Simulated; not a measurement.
Put Mg5Se2 in R-3m (No. 166): Mg on 6c, 3a and 6c; Se on 6c. The guess for Mg5Se2 was proposed by analogy with related compounds.

These are results of an electronic-structure code, DFT PBE, scalar-relativistic, plane waves, PAW, not measurements. Cutoff 420 eV, Γ-centred mesh, Gaussian smearing, no spin polarisation.

Energies over the elements count from the elements' standard structures at the same level, with no fitted energy shifts.

Q: Give the relaxed lattice parameters and positions.

A:

Space group R-3m:H (No. 166). a = 3.735 Å, b = 3.735 Å, c = 41.674 Å, α = 90.00°, β = 90.00°, γ = 120.00°
```json
{"atom": "Mg", "site": "6c", "symmetry": "3m", "x": "0.6667", "y": "0.3333", "z": "0.9217"}
{"atom": "Mg", "site": "3a", "symmetry": "-3m", "x": "0.0000", "y": "0.0000", "z": "0.0000"}
{"atom": "Mg", "site": "6c", "symmetry": "3m", "x": "0.3333", "y": "0.6667", "z": "0.8039"}
{"atom": "Se", "site": "6c", "symmetry": "3m", "x": "0.3333", "y": "0.6667", "z": "0.9607"}
```

Around Mg on a site of symmetry 3m lie 3 Se at 2.70 Å and 3 Mg at 3.27 Å; around Mg on a site of symmetry -3m lie 6 Se at 2.71 Å; Mg on a second site of symmetry 3m is surrounded by 6 Mg at 3.26–3.27 Å and 6 Mg at 3.73 Å; Se has 6 Mg at 2.70–2.71 Å. Another local minimum with the same sites may exist.

Q: Where does its energy lie, and is it a metal?

A: The formation energy is −0.55 eV/atom and the gap on the 12×12×12 mesh of the 7-atom cell is 0 eV (a metal). Whether it is stable depends on the other phases of the system, which aren't compared here.

The last run used Gaussian smearing of 0.10 eV. The reference form of Se is held partly by dispersion forces, which this level lacks. A later test with randomly moved atoms came back to the same energy, though modes that don't fit the test's cell weren't probed.

Of two of the runs behind this (PBE cell relaxation; inputs of 7 atoms), the shorter took 32 s of wall time and the longer 4.2 min, on one thread of Intel Xeon 6975P-C (Granite Rapids). Launch command: `dft run input.yaml --threads 1 --pin off --max-ram 2560MiB --backend cpu --events-out ev --progress --plain --runs-dir out`. The hosts were shared with other jobs. The program was a development build.
